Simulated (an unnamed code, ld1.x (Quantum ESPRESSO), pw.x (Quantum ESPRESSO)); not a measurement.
pw.x on bcc C: one setting changed

Potential: PAW, ld1.x (Quantum ESPRESSO) 7.5, LDA (PW92); core [He], reference 2s2 2p1.75; waves: 2s (bound): rcut 0.90, rcutus 1.00 bohr; 2s channel at 1.15 Ry: rcut 0.90, rcutus 1.00 bohr; 2p (bound): rcut 1.35, rcutus 1.45 bohr; 2p channel at 2.95 Ry: rcut 1.35, rcutus 1.45 bohr; 3d channel at 0.15 Ry: rcut 1.05, rcutus 1.40 bohr; 3d channel at 1.05 Ry: rcut 1.05, rcutus 1.40 bohr; local part: all-electron potential smoothed inside 1.30 bohr (lloc = -1); core correction: Bessel-smoothed model core inside 0.65 bohr; augmentation: BG, radius 0.95 bohr.

The reference run (k-mesh 18³, cutoffs 50/420 Ry, Fermi–Dirac 0.01 Ry, mixing_beta 0.4, conv_thr 1e-9, no spin) gives 5.04 GPa at 6.194 Å³/atom, where all-electron LAPW gives 4.60 GPa. This run, with its own iteration cap, changes tot_charge to -2, a wrong or extreme entry chosen on purpose.

```
&control
  calculation='scf', prefix='x', pseudo_dir='./', outdir='./tmp', tstress=.true., disk_io='none'
/
&system
  ibrav=0, nat=1, ntyp=1, ecutwfc=50, ecutrho=420, nbnd=9,
  occupations='smearing', smearing='fd', degauss=0.01, tot_charge=-2
/
&electrons
  conv_thr=1e-09, mixing_beta=0.4, electron_maxstep=70
/
ATOMIC_SPECIES
C 1.0 C.UPF
CELL_PARAMETERS angstrom
  -1.15692109 1.15692109 1.15692109
  1.15692109 -1.15692109 1.15692109
  1.15692109 1.15692109 -1.15692109
ATOMIC_POSITIONS crystal
C 0.0000 0.0000 0.0000
K_POINTS automatic
18 18 18 0 0 0
```

```bash
pw.x < C.scf.in > C.scf.out
```

Q: How does the run end?

A: It converges in 7 iterations; the free energy moves by +30.86 eV/atom and the pressure by +1034.96 GPa. The cell is charged against a uniform background, so energy and pressure depend on the zero of the potential and are not those of the crystal.

```
Message from routine setup:
     using ibrav=0 with symmetry is DISCOURAGED, use correct ibrav instead
     lattice parameter (alat)  =       3.7867  a.u.
     unit-cell volume          =      41.7992 (a.u.)^3
     number of electrons       =         6.00
     number of Kohn-Sham states=            9
     kinetic-energy cutoff     =      50.0000  Ry
     charge density cutoff     =     420.0000  Ry
     scf convergence threshold =      1.0E-09
     Exchange-correlation= SLA  PW   NOGX NOGC
     number of k points=   195  Fermi-Dirac smearing, width (Ry)=  0.0100
     iteration #  1     ecut=    50.00 Ry     beta= 0.40
     total energy              =     -15.21569302 Ry
     estimated scf accuracy    <       0.02005319 Ry
     iteration #  2     ecut=    50.00 Ry     beta= 0.40
     total energy              =     -15.23295103 Ry
     estimated scf accuracy    <       0.00784256 Ry
     iteration #  3     ecut=    50.00 Ry     beta= 0.40
     total energy              =     -15.23386700 Ry
     estimated scf accuracy    <       0.00033873 Ry
     iteration #  4     ecut=    50.00 Ry     beta= 0.40
     total energy              =     -15.23407597 Ry
     estimated scf accuracy    <       0.00000043 Ry
     iteration #  5     ecut=    50.00 Ry     beta= 0.40
     total energy              =     -15.23413781 Ry
     estimated scf accuracy    <       0.00000012 Ry
     iteration #  6     ecut=    50.00 Ry     beta= 0.40
     total energy              =     -15.23416147 Ry
     estimated scf accuracy    <       0.00000004 Ry
     iteration #  7     ecut=    50.00 Ry     beta= 0.40
     the Fermi energy is    18.2108 ev
!    total energy              =     -15.23417442 Ry
     estimated scf accuracy    <          3.1E-10 Ry
     smearing contrib. (-TS)   =      -0.00169193 Ry
     The total energy is F=E-TS. E is the sum of the following terms:
     one-electron contribution =       9.79788875 Ry
     hartree contribution      =       0.88336717 Ry
     xc contribution           =      -7.37403825 Ry
     ewald contribution        =     -13.31672090 Ry
     one-center paw contrib.   =      -5.22297927 Ry
     convergence has been achieved in   7 iterations
          total   stress  (Ry/bohr**3)                   (kbar)     P=    10399.95
     Message from routine punch:
     Nothing written, as per user request (disk_io='none')
```

The run took about 7.6 s on one core of a shared host (Neoverse-V1, 32 threads, 247 GiB, load 16).
